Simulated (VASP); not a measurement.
Results of a VASP single-point calculation on RbCl (strained rocksalt)

POSCAR

```
Rb Cl
 1.0000000000000000
    -0.0661162564000000    3.3058128186000002    3.3058128186000002
     3.3058128186000002   -0.0661162564000000    3.3058128186000002
     3.2396965621999998    3.2396965621999998    0.0000000000000000
 Rb  Cl
   1   1
Cartesian
  0.0000000000000000  0.0000000000000000  0.0000000000000000
  3.2396965621999989  3.2396965621999989  3.3058128185999998
```

```json
{
 "gap between bands v and c": "4.92 eV",
 "least direct gap": "4.92 eV"
}
```

Band v is the last that the valence electrons fill when counted band by band, and c is the next. Levels in eV from the top of v:

| point | v−1 | v | c | c+1 |
| --- | --- | --- | --- | --- |
| Γ | -0.03 | 0.00 | 4.92 | 7.80 |
| X | -0.13 | -0.13 | 6.19 | 7.97 |
| K | -0.31 | -0.28 | 6.97 | 8.59 |
| L | -0.40 | -0.36 | 7.69 | 7.95 |
| W | -0.27 | -0.27 | 7.62 | 7.62 |

Task: Which of these levels of theory gave these results?
A. PBE with spin–orbit coupling
B. LDA
C. HSE06
D. PBEsol
E. PBE
F. PBE0
G. r²SCAN

Result: E.

The INCAR was:

```
SIGMA = 0.02
LELF = .TRUE.
LREAL = .FALSE.
GGA = PE
IBRION = -1
LCHARG = .TRUE.
ISMEAR = -1
ENCUT = 520
NBANDS = 15
LASPH = .TRUE.
ISIF = 2
NSW = 0
LWAVE = .FALSE.
EDIFF = 1E-7
PREC = Accurate
NELM = 120
```

The PBE single point behind this (2 atoms in its input) took 44 s on one MPI rank of Intel Xeon Platinum 8488C. The command was `mpirun -np 1 vasp_std`. The host was shared with other jobs.
